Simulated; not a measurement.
## Se on Ti(0001): change of the work function

How does Se on the fcc site change the work function of Ti(0001) as the layer fills?

Method: plane-wave DFT, PBE, built-in PAW.

**1. Set-up**

The cell holds 4 atoms: 4 Ti. Cell: a = 2.950 Å, b = 2.950 Å, c = 25.027 Å, α = 90.0°, β = 90.0°, γ = 60.0°. Vacuum lies along c.

**2. The clean slab**

The bare slab comes first, as the zero from which every change is counted. The two lowest layers are held at bulk places and the upper ones relax. The dipole correction removes the false field that a one-sided slab makes across the periodic vacuum, so each face gets a flat vacuum level of its own.

Contents of input.yaml:

```yaml
crystal:
  lattice:
    - [2.95, 0.0, 0.0]
    - [1.475, 2.5547749412, 0.0]
    - [0.0, 0.0, 25.0269]
  atoms:
    - { symbol: Ti, position: [0.6666666667, 0.6666666667, 0.3596130564] }
    - { symbol: Ti, position: [0.0, 0.0, 0.4532043521] }
    - { symbol: Ti, position: [0.6666666667, 0.6666666667, 0.5467956479] }
    - { symbol: Ti, position: [0.0, 0.0, 0.6403869436] }
kpoints:
  mp_grid: { grid: [12, 12, 1] }
hamiltonian:
  xc: pbe
scf:
  occupations: { method: fermi_dirac, width: 0.1 }
  convergence: { dr2_threshold: 1.0e-08 }
efield:
  axis: 3
  dipole_correction: true
  ramp_position: 0.97
  ramp_width: 0.06
relax:
  f_tol: 0.02
  max_steps: 60
  constraints: [{ sites: [0, 1] }]
output:
  write_potential: true
  write_density: true
  volumetric_format: npy
```

Run with:

```
$ dft run input.yaml --threads 4 --pin off --max-ram 16384MiB --backend cpu --events-out ev --progress --plain --runs-dir out
```

Numbers of over 12 decimals in the logs are rounded to 6 here.

What it wrote:

```text
Engine: dft, aarch64-unknown-linux-gnu
Pseudopotentials: kind: paw
Pseudopotential: Ti, paw, valence charge 12, recommended cutoff 420 eV (normal), Ti.paw
Functional definition: PBE
  parameter kappa = 0.804
  parameter beta = 0.066725
  exchange = pbe_x(kappa = kappa, mu = beta*pi^2/3)
  correlation = pbe_c(beta = beta)
Crystal: 4 atoms, lattice volume = 188.617 Å³
Basis set: ecut = 420 eV, 3611 PW (Γ), exchange–correlation on 40×40×360 points (8 copies of the dense FFT grid, shifted against one another)
Bands: 29, of which v1, the nominal top of the filled ones, is band 24 counted from 1 (23 counted from 0)
Symmetry: 6 space group operations
k-points: 19 of 144 (time reversal used)
Non-local potential: Ti, projectors of the file, l = 0: 3, l = 1: 2, l = 2: 3, l = 3: 1
PAW form: soft (Blöchl's): semilocal exchange-correlation on the pseudo side does not see the compensation charge
PAW one-centre angular grid: Ti, 590 points (default); XC on 64 Gauss nodes
Initial density: superposition of atomic densities (neutral atoms: chi_scale 0, normalization atom), corrected by the library's trained network
Initial wavefunctions: pseudopotential atomic-orbital guess
Functional: x = pbe(κ = 0.804, μ = 0.219515), c = pbe(β = 0.066725)
SCF iter   1: F=—  HF=-9996.827743 eV  |F-HF|=—  |Δ(HF+E_count)|=         —  Δρ=6.22e-3  dr2=3.89e-1  ethr=1.77e-3  p=0.000 e·Å  D=5.72e-14 V/Å  ΔV_dip=-0.00 eV  dr2_dipole=9.47e-6  V_vac-E_F(+/−)=4.09/4.09 eV  ⟨swp⟩=7.0  Hψ=5629  notcnv=0
efield: sawtooth ramp at fractional position 0.9700 (set: `efield.ramp_position`, or a place that a band, a saddle search or an elastic batch's reference lends), width 0.0600; the density the first Hamiltonian is built on has a dipole p = 0.000 e·Å; the dipole correction subtracts the counter field D = 5.72e-14 V/Å, which shifts the + side's vacuum level by -0.00 eV against the − side's; the planar-averaged density in the ramp window peaks in size at 3.0e-5 e/Å³
automatic band count: the SCF goes on with 34 bands, as 29 were too few: the levels above may hold too much charge
preconditioner: auto → LDOS  [metal: Δε(μ)=0.033 eV  Ē_g=2.762 eV  σ=0.100 eV  W_gap=0.08  n_scr=16 (ndim 8)  ℏωp=10.8 eV  f_vac=0.550  D(μ)=8.41/eV (n_scr^D=88)  β→1.0]
SCF iter   2: F=—  HF=-9996.820566 eV  |F-HF|=—  |Δ(HF+E_count)|=   7.18e-3  Δρ=2.07e-3  dr2=1.66e-2  ethr=8.11e-4  p=-0.000 e·Å  D=-3.83e-5 V/Å  ΔV_dip=0.00 eV  dr2_dipole=2.48e-6  V_vac-E_F(+/−)=4.36/4.36 eV  ⟨swp⟩=1.9  Hψ=850  notcnv=0
SCF iter   3: F=—  HF=-9996.820324 eV  |F-HF|=—  |Δ(HF+E_count)|=   2.43e-4  Δρ=7.15e-4  dr2=2.59e-3  ethr=3.45e-5  p=-0.000 e·Å  D=-4.47e-5 V/Å  ΔV_dip=0.00 eV  dr2_dipole=9.85e-8  V_vac-E_F(+/−)=4.36/4.36 eV  ⟨swp⟩=2.1  Hψ=828  notcnv=0
SCF iter   4: F=—  HF=-9996.820197 eV  |F-HF|=—  |Δ(HF+E_count)|=   1.27e-4  Δρ=1.83e-4  dr2=7.43e-5  ethr=5.40e-6  p=-0.000 e·Å  D=-7.22e-6 V/Å  ΔV_dip=0.00 eV  dr2_dipole=6.13e-7  V_vac-E_F(+/−)=4.39/4.39 eV  ⟨swp⟩=2.0  Hψ=788  notcnv=0
SCF iter   5: F=—  HF=-9996.820294 eV  |F-HF|=—  |Δ(HF+E_count)|=   9.74e-5  Δρ=1.05e-4  dr2=4.27e-5  ethr=1.55e-7  p=-0.000 e·Å  D=-6.02e-6 V/Å  ΔV_dip=0.00 eV  dr2_dipole=2.14e-9  V_vac-E_F(+/−)=4.40/4.40 eV  ⟨swp⟩=3.4  Hψ=1271  notcnv=0
SCF iter   6: F=—  HF=-9996.820299 eV  |F-HF|=—  |Δ(HF+E_count)|=   5.17e-6  Δρ=3.45e-5  dr2=6.91e-6  ethr=8.90e-8  p=0.000 e·Å  D=5.34e-6 V/Å  ΔV_dip=-0.00 eV  dr2_dipole=4.49e-12  V_vac-E_F(+/−)=4.41/4.41 eV  ⟨swp⟩=2.2  Hψ=859  notcnv=0
SCF iter   7: F=—  HF=-9996.820326 eV  |F-HF|=—  |Δ(HF+E_count)|=   2.63e-5  Δρ=9.73e-6  dr2=2.31e-7  ethr=1.44e-8  p=0.000 e·Å  D=4.34e-6 V/Å  ΔV_dip=-0.00 eV  dr2_dipole=2.61e-10  V_vac-E_F(+/−)=4.41/4.41 eV  ⟨swp⟩=1.5  Hψ=670  notcnv=0
SCF iter   8: F=—  HF=-9996.820326 eV  |F-HF|=—  |Δ(HF+E_count)|=   3.11e-7  Δρ=4.96e-6  dr2=7.05e-8  ethr=4.82e-10  p=0.000 e·Å  D=3.41e-6 V/Å  ΔV_dip=-0.00 eV  dr2_dipole=1.15e-11  V_vac-E_F(+/−)=4.41/4.41 eV  ⟨swp⟩=3.0  Hψ=1249  notcnv=0
SCF iter   9: F=-9996.820326 eV  HF=-9996.820326 eV  |F-HF|=4.66e-9  |Δ(HF+E_count)|=   1.10e-8  Δρ=1.31e-6  dr2=3.16e-9  ethr=2.08e-11  p=0.000 e·Å  D=1.86e-6 V/Å  ΔV_dip=-0.00 eV  dr2_dipole=2.64e-11  V_vac-E_F(+/−)=4.41/4.41 eV  ⟨swp⟩=7.9  Hψ=4145  notcnv=0
SCF 1 converged in 9 iterations: F = -9996.820326 eV  dr2 = 3.16e-9
  greatest PAW one-centre occupation: 0.999 electrons in one spin orbital (limit 2), on the Ti atom at site 2 (counted from 0), in its partial waves of l = 0
relax step   1: F+E_penalty+E_count = -9996.82032589 eV  Δ(F+E_penalty+E_count) = +0.000e0 eV  max|allowed force component| = 6.136e-1 eV/Å  Δτ_max = 0.0000 Å  (9 SCF iters, accepted)
Bands: 34, of which v1, the nominal top of the filled ones, is band 24 counted from 1 (23 counted from 0)
Initial density: handed on by an earlier stage of this run
Initial wavefunctions: those handed on with the density
SCF iter   1: F=—  HF=-9997.020719 eV  |F-HF|=—  |Δ(HF+E_count)|=         —  Δρ=1.54e-2  dr2=3.23e0  ethr=3.10e-3  p=0.000 e·Å  D=6.90e-7 V/Å  ΔV_dip=-0.00 eV  dr2_dipole=2.03e-1  V_vac-E_F(+/−)=4.45/4.45 eV  ⟨swp⟩=4.8  Hψ=1854  notcnv=0
efield: sawtooth ramp at fractional position 0.9700 (set: `efield.ramp_position`, or a place that a band, a saddle search or an elastic batch's reference lends), width 0.0600; the density the first Hamiltonian is built on has a dipole p = 0.000 e·Å; the dipole correction subtracts the counter field D = 6.90e-7 V/Å, which shifts the + side's vacuum level by -0.00 eV against the − side's; the planar-averaged density in the ramp window peaks in size at 8.7e-6 e/Å³
preconditioner: auto → LDOS  [metal: Δε(μ)=0.006 eV  Ē_g=2.864 eV  σ=0.100 eV  W_gap=0.02  n_scr=16 (ndim 8)  ℏωp=10.8 eV  f_vac=0.560  D(μ)=7.32/eV (n_scr^D=62)  β→1.0]
SCF iter   2: F=—  HF=-9996.896701 eV  |F-HF|=—  |Δ(HF+E_count)|=   1.24e-1  Δρ=7.26e-3  dr2=5.18e-1  ethr=3.10e-3  p=0.018 e·Å  D=1.74e-2 V/Å  ΔV_dip=-0.44 eV  dr2_dipole=8.81e-2  V_vac-E_F(+/−)=4.00/4.43 eV  ⟨swp⟩=2.1  Hψ=1128  notcnv=0
SCF iter   3: F=—  HF=-9996.864918 eV  |F-HF|=—  |Δ(HF+E_count)|=   3.18e-2  Δρ=2.42e-3  dr2=6.44e-2  ethr=1.08e-3  p=0.007 e·Å  D=6.93e-3 V/Å  ΔV_dip=-0.17 eV  dr2_dipole=1.04e-2  V_vac-E_F(+/−)=4.26/4.43 eV  ⟨swp⟩=2.1  Hψ=988  notcnv=0
SCF iter   4: F=—  HF=-9996.859779 eV  |F-HF|=—  |Δ(HF+E_count)|=   5.14e-3  Δρ=9.85e-4  dr2=8.07e-3  ethr=1.34e-4  p=0.007 e·Å  D=6.69e-3 V/Å  ΔV_dip=-0.17 eV  dr2_dipole=2.47e-3  V_vac-E_F(+/−)=4.26/4.43 eV  ⟨swp⟩=2.1  Hψ=974  notcnv=0
SCF iter   5: F=—  HF=-9996.859571 eV  |F-HF|=—  |Δ(HF+E_count)|=   2.08e-4  Δρ=1.72e-4  dr2=9.56e-5  ethr=1.68e-5  p=0.006 e·Å  D=5.68e-3 V/Å  ΔV_dip=-0.14 eV  dr2_dipole=1.68e-5  V_vac-E_F(+/−)=4.29/4.43 eV  ⟨swp⟩=1.9  Hψ=759  notcnv=0
SCF iter   6: F=—  HF=-9996.859598 eV  |F-HF|=—  |Δ(HF+E_count)|=   2.75e-5  Δρ=9.00e-5  dr2=6.59e-5  ethr=1.99e-7  p=0.005 e·Å  D=5.13e-3 V/Å  ΔV_dip=-0.13 eV  dr2_dipole=5.10e-6  V_vac-E_F(+/−)=4.30/4.43 eV  ⟨swp⟩=2.3  Hψ=888  notcnv=0
SCF iter   7: F=—  HF=-9996.859606 eV  |F-HF|=—  |Δ(HF+E_count)|=   8.13e-6  Δρ=5.04e-5  dr2=8.15e-6  ethr=1.37e-7  p=0.005 e·Å  D=4.68e-3 V/Å  ΔV_dip=-0.12 eV  dr2_dipole=1.85e-6  V_vac-E_F(+/−)=4.31/4.43 eV  ⟨swp⟩=1.7  Hψ=678  notcnv=0
SCF iter   8: F=—  HF=-9996.859637 eV  |F-HF|=—  |Δ(HF+E_count)|=   3.11e-5  Δρ=1.65e-5  dr2=1.25e-6  ethr=1.70e-8  p=0.005 e·Å  D=4.37e-3 V/Å  ΔV_dip=-0.11 eV  dr2_dipole=3.61e-8  V_vac-E_F(+/−)=4.32/4.43 eV  ⟨swp⟩=2.5  Hψ=1020  notcnv=0
SCF iter   9: F=—  HF=-9996.859637 eV  |F-HF|=—  |Δ(HF+E_count)|=   1.30e-7  Δρ=6.35e-6  dr2=1.45e-7  ethr=2.60e-9  p=0.004 e·Å  D=4.27e-3 V/Å  ΔV_dip=-0.11 eV  dr2_dipole=6.59e-9  V_vac-E_F(+/−)=4.32/4.43 eV  ⟨swp⟩=2.1  Hψ=814  notcnv=0
SCF iter  10: F=—  HF=-9996.859637 eV  |F-HF|=—  |Δ(HF+E_count)|=   2.23e-8  Δρ=1.77e-6  dr2=1.75e-8  ethr=3.01e-10  p=0.004 e·Å  D=4.25e-3 V/Å  ΔV_dip=-0.11 eV  dr2_dipole=1.63e-9  V_vac-E_F(+/−)=4.32/4.43 eV  ⟨swp⟩=2.6  Hψ=940  notcnv=0
SCF iter  11: F=-9996.859637 eV  HF=-9996.859637 eV  |F-HF|=8.57e-10  |Δ(HF+E_count)|=   7.38e-9  Δρ=6.03e-7  dr2=2.44e-9  ethr=2.08e-11  p=0.004 e·Å  D=4.24e-3 V/Å  ΔV_dip=-0.11 eV  dr2_dipole=4.98e-10  V_vac-E_F(+/−)=4.32/4.43 eV  ⟨swp⟩=9.3  Hψ=3722  notcnv=0
SCF 2 converged in 11 iterations: F = -9996.859637 eV  dr2 = 2.44e-9
  greatest PAW one-centre occupation: 0.999 electrons in one spin orbital (limit 2), on the Ti atom at site 1 (counted from 0), in its partial waves of l = 0
relax step   2: F+E_penalty+E_count = -9996.85963747 eV  Δ(F+E_penalty+E_count) = -3.931e-2 eV  max|allowed force component| = 4.318e-1 eV/Å  Δτ_max = 0.1956 Å  (11 SCF iters, accepted)
iter 1 solved again at ethr=1.59e-3 eV; its pass at ethr=3.10e-3 eV (dr2=7.66e-1 eV) is discarded
SCF iter   1: F=—  HF=-9996.908496 eV  |F-HF|=—  |Δ(HF+E_count)|=         —  Δρ=7.69e-3  dr2=8.62e-1  ethr=1.59e-3  p=0.004 e·Å  D=4.24e-3 V/Å  ΔV_dip=-0.11 eV  dr2_dipole=4.10e-2  V_vac-E_F(+/−)=4.31/4.42 eV  ⟨swp⟩=1.0  Hψ=2302  notcnv=0
efield: sawtooth ramp at fractional position 0.9700 (set: `efield.ramp_position`, or a place that a band, a saddle search or an elastic batch's reference lends), width 0.0600; the density the first Hamiltonian is built on has a dipole p = 0.004 e·Å; the dipole correction subtracts the counter field D = 4.24e-3 V/Å, which shifts the + side's vacuum level by -0.11 eV against the − side's; the planar-averaged density in the ramp window peaks in size at 7.3e-6 e/Å³
preconditioner: auto → LDOS  [metal: Δε(μ)=0.012 eV  Ē_g=2.791 eV  σ=0.100 eV  W_gap=0.03  n_scr=16 (ndim 8)  ℏωp=10.8 eV  f_vac=0.555  D(μ)=7.84/eV (n_scr^D=74)  β→1.0]
SCF iter   2: F=—  HF=-9996.881424 eV  |F-HF|=—  |Δ(HF+E_count)|=   2.71e-2  Δρ=3.90e-3  dr2=1.36e-1  ethr=1.59e-3  p=-0.001 e·Å  D=-1.03e-3 V/Å  ΔV_dip=0.03 eV  dr2_dipole=2.98e-5  V_vac-E_F(+/−)=4.46/4.44 eV  ⟨swp⟩=2.1  Hψ=803  notcnv=0
SCF iter   3: F=—  HF=-9996.876836 eV  |F-HF|=—  |Δ(HF+E_count)|=   4.59e-3  Δρ=1.02e-3  dr2=7.96e-3  ethr=2.84e-4  p=0.001 e·Å  D=1.33e-3 V/Å  ΔV_dip=-0.03 eV  dr2_dipole=4.47e-4  V_vac-E_F(+/−)=4.39/4.43 eV  ⟨swp⟩=2.0  Hψ=893  notcnv=0
SCF iter   4: F=—  HF=-9996.876294 eV  |F-HF|=—  |Δ(HF+E_count)|=   5.42e-4  Δρ=2.15e-4  dr2=1.88e-4  ethr=1.66e-5  p=0.001 e·Å  D=1.32e-3 V/Å  ΔV_dip=-0.03 eV  dr2_dipole=4.33e-5  V_vac-E_F(+/−)=4.39/4.43 eV  ⟨swp⟩=2.0  Hψ=779  notcnv=0
SCF iter   5: F=—  HF=-9996.876314 eV  |F-HF|=—  |Δ(HF+E_count)|=   2.03e-5  Δρ=8.59e-5  dr2=4.19e-5  ethr=3.92e-7  p=0.002 e·Å  D=1.54e-3 V/Å  ΔV_dip=-0.04 eV  dr2_dipole=6.00e-6  V_vac-E_F(+/−)=4.39/4.42 eV  ⟨swp⟩=2.3  Hψ=962  notcnv=0
SCF iter   6: F=—  HF=-9996.876353 eV  |F-HF|=—  |Δ(HF+E_count)|=   3.85e-5  Δρ=3.19e-5  dr2=6.27e-6  ethr=8.73e-8  p=0.002 e·Å  D=1.75e-3 V/Å  ΔV_dip=-0.04 eV  dr2_dipole=2.46e-7  V_vac-E_F(+/−)=4.38/4.42 eV  ⟨swp⟩=2.0  Hψ=789  notcnv=0
SCF iter   7: F=—  HF=-9996.876383 eV  |F-HF|=—  |Δ(HF+E_count)|=   3.04e-5  Δρ=1.32e-5  dr2=9.85e-7  ethr=1.31e-8  p=0.002 e·Å  D=1.88e-3 V/Å  ΔV_dip=-0.05 eV  dr2_dipole=1.33e-7  V_vac-E_F(+/−)=4.38/4.42 eV  ⟨swp⟩=2.1  Hψ=797  notcnv=0
SCF iter   8: F=—  HF=-9996.876384 eV  |F-HF|=—  |Δ(HF+E_count)|=   1.86e-7  Δρ=5.15e-6  dr2=2.26e-7  ethr=2.05e-9  p=0.002 e·Å  D=1.96e-3 V/Å  ΔV_dip=-0.05 eV  dr2_dipole=1.79e-8  V_vac-E_F(+/−)=4.37/4.42 eV  ⟨swp⟩=2.1  Hψ=829  notcnv=0
SCF iter   9: F=-9996.876384 eV  HF=-9996.876384 eV  |F-HF|=5.95e-9  |Δ(HF+E_count)|=   1.34e-8  Δρ=1.63e-6  dr2=7.68e-9  ethr=2.08e-11  p=0.002 e·Å  D=1.99e-3 V/Å  ΔV_dip=-0.05 eV  dr2_dipole=3.83e-10  V_vac-E_F(+/−)=4.37/4.42 eV  ⟨swp⟩=8.6  Hψ=4536  notcnv=0
SCF 3 converged in 9 iterations: F = -9996.876384 eV  dr2 = 7.68e-9
relax step   3: F+E_penalty+E_count = -9996.87638356 eV  Δ(F+E_penalty+E_count) = -1.675e-2 eV  max|allowed force component| = 1.190e-2 eV/Å  Δτ_max = 0.0899 Å  (9 SCF iters, accepted)
NSCF: frozen V_eff on 19 k-points
the band table was solved once a step of the walk had ended and its energy, with any forces and stress, was formed, with the checks that follow a solve (2893 applications of the Hamiltonian). They found nothing against the state; the energy, forces and stress were not computed again (output.eigenvalues in the input reference)
WARN: The input density's exchange-correlation potential varies sharply where the density is thin. Do not read a vacuum level from v_tot or v_xc, or from such a field of the output density. On a cell that repeats whose density bears no net charge and no dipole along the vacuum's axis use v_es (v_loc + v_h of the components); under efield.dipole_correction with no amplitude use v_es + v_field, which holds any external [...]
SCF converged after 9 iterations
Free energy (F): -9996.876384 eV
Harris-Foulkes:  -9996.876384 eV  (|F-HF|=5.95e-9)
Internal energy: -9996.623465 eV  (E = F + TS)
E sigma→0 (E₀):  -9996.749924 eV
Entropy (-TS):   -0.252919 eV (-63.230 meV/atom)
Fermi energy:    2.290332 eV
Dipole field:    D = 0.002018 V/Å  (p = 0.002104 e·Å, saw-weighted, corrected)
Work function:   Φ+ = 4.3729 eV   Φ− = 4.4234 eV
Levels:          The Fermi level and band energies are counted from a zero that moves with the ramp; work functions are not
--- Per-component energies (eV) ---
  E_band       = -1160.708086
  E_kinetic    = 1085.706683
  E_local      = -50168.131695  (includes V_loc(G=0)·N_el)
  E_nonlocal   = 34.277157
  E_hartree    = 24527.751569
  E_xc         = -386.964372
  E_vxc        = -483.802244  (∫ρ·V_xc dr)
  E_paw        = -4190.770097  (= ΣΔE_a)
  E_vpaw       = -684.249600  (= ΣTr[D̂ρ^β])
  E_aug_tail   = 0.000492  (compensation charges beyond the density's cutoff)
  E_efield     = 0.000002  (sawtooth field / dipole correction)
  E_vefield    = 0.000915  (∫n·V_field dr)
  E_ewald      = 19101.506797
  E_smearing   = -0.252919  (= −TS)
  E_closure    = -0.000000  (closes the sum)
  Σ components = -9996.876384   (vs F -9996.876384, Δ=0.00e0)
--- Forces (eV/Å), atoms counted from 1 ---
  atom   1  Ti     0.00000000     0.00000000     0.60717096
  atom   2  Ti     0.00000000    -0.00000000    -0.58698495
  atom   3  Ti     0.00000000     0.00000000    -0.00824482
  atom   4  Ti    -0.00000000    -0.00000000    -0.01190260
  max |Σ_I F_I| component: 3.86e-5 eV/Å
--- Band table (eV; the first three rows and the last of 19) ---
  k-point 0: bands = [... 20 lower, 2.0512, 2.2819, 2.7160, 2.7943, 2.9364, 2.9364, 3.0094, 3.0094, ... 6 higher]
  k-point 1: bands = [... 20 lower, 1.9894, 2.2496, 2.5399, 2.6448, 2.8456, 2.9373, 3.0405, 3.0898, ... 6 higher]
  k-point 2: bands = [... 20 lower, 1.7486, 2.0197, 2.1514, 2.4575, 2.5617, 2.7274, 3.0024, 3.2370, ... 6 higher]
  k-point 18: bands = [... 20 lower, 1.1279, 1.5089, 1.5929, 2.2386, 2.2466, 2.3803, 2.4174, 2.5706, ... 6 higher]
--- Relaxed structure (3 steps of the walk, 3 accepted, 0 SCFs on fresh bases) ---
  F+E_penalty+E_count = -9996.87638356 eV   max|allowed force component| = 1.190e-2 eV/Å
  atoms:
    - { symbol: Ti, position: [0.666667, 0.666667, 0.3596130564] }
    - { symbol: Ti, position: [0.0, 0.0, 0.4532043521] }
    - { symbol: Ti, position: [0.666667, 0.666667, 0.549513] }
    - { symbol: Ti, position: [0, 0, 0.636167] }
```

It took 9.7 s on 4 threads of Arm Neoverse V1, shared host; peak memory 0.51 GiB; 37 s of CPU time.

Step by step:

```tsv
step	energy less that of the first step (eV)	largest force component (eV/Å)
1	0.0000	0.6136
2	-0.0393	0.4318
3	-0.0561	0.0119
```

Forces are held to the 6 operations that the run works with; a distortion that breaks them can't arise in this run.

The atoms that moved most (Å):

```tsv
atom	dx	dy	dz	length
Ti4	0.000	0.000	-0.106	0.106
Ti3	0.000	0.000	0.068	0.068
```

The relaxed structure:

```xyz
4
Lattice="2.9500 0.0000 0.0000 1.4750 2.5548 0.0000 0.0000 0.0000 25.0269" Properties=species:S:1:pos:R:3
Ti    2.9500    1.7032    9.0000
Ti    0.0000    0.0000   11.3423
Ti    2.9500    1.7032   13.7526
Ti    0.0000    0.0000   15.9213
```

This step gave:

| Property | Result |
| --- | --- |
| energy at zero smearing | -9996.7499 eV |
| work function, upper face | 4.373 eV |
| work function, lower face | 4.423 eV |
| dipole along the normal | 0.002104 e·Å |
| step between the vacuum levels | -0.05051 eV |

Running mean over 2.342 Å of the planar mean; the ramp of the sawtooth is left out. Table of electron's electrostatic potential energy less the Fermi level by z:

z (Å), electron's electrostatic potential energy less the Fermi level (eV) and a bar from the least value:
```
      3.5       4.42 ##############################
      4.0       4.42 ##############################
      4.5       4.42 ##############################
      5.0       4.40 ##############################
      5.5       4.36 ##############################
      6.0       4.24 ##############################
      6.5       3.89 #############################
      7.0       2.89 ##########################
      7.5       0.39 ####################
      8.0      -3.13 ###########
      8.5      -5.88 ####
      9.0      -6.74 ##
      9.5      -6.71 ##
     10.0      -6.59 ###
     10.5      -6.56 ###
     11.0      -6.58 ###
     11.5      -6.56 ###
     12.0      -6.38 ###
     12.5      -6.24 ####
     13.0      -6.32 ###
     13.5      -6.57 ###
     14.0      -6.94 ##
     14.5      -7.53 
     15.0      -7.68 
     15.5      -7.32 #
     16.0      -6.81 ##
     16.5      -5.57 #####
     17.0      -2.61 #############
     17.5       0.85 #####################
     18.0       3.07 ###########################
     18.5       3.92 #############################
     19.0       4.22 #############################
     19.5       4.32 ##############################
     20.0       4.36 ##############################
     20.5       4.37 ##############################
     21.0       4.37 ##############################
     21.5       4.37 ##############################
```

The relaxation took 3 steps and lowered the energy by 0.056 eV; the largest force on the free atoms ends at 0.012 eV/Å.

The work function of the upper face is 4.37 eV.

(Continued in part 2 of 4.)

[Logs are printed without paths, hosts, clocks, repeated set-up lines and the standing remarks that a program may print on its own settings, such as how far it seeks lower states.]

[Hosts, paths, dates, database ids (printed as entryN), source tags and the programs' standing remarks are cut or masked in the printed files.]

[Maps of the electrostatic potential energy from the program leave out the sawtooth potential of an applied field or a dipole correction, so their vacuum need not be flat; planar profiles and work functions include it.]
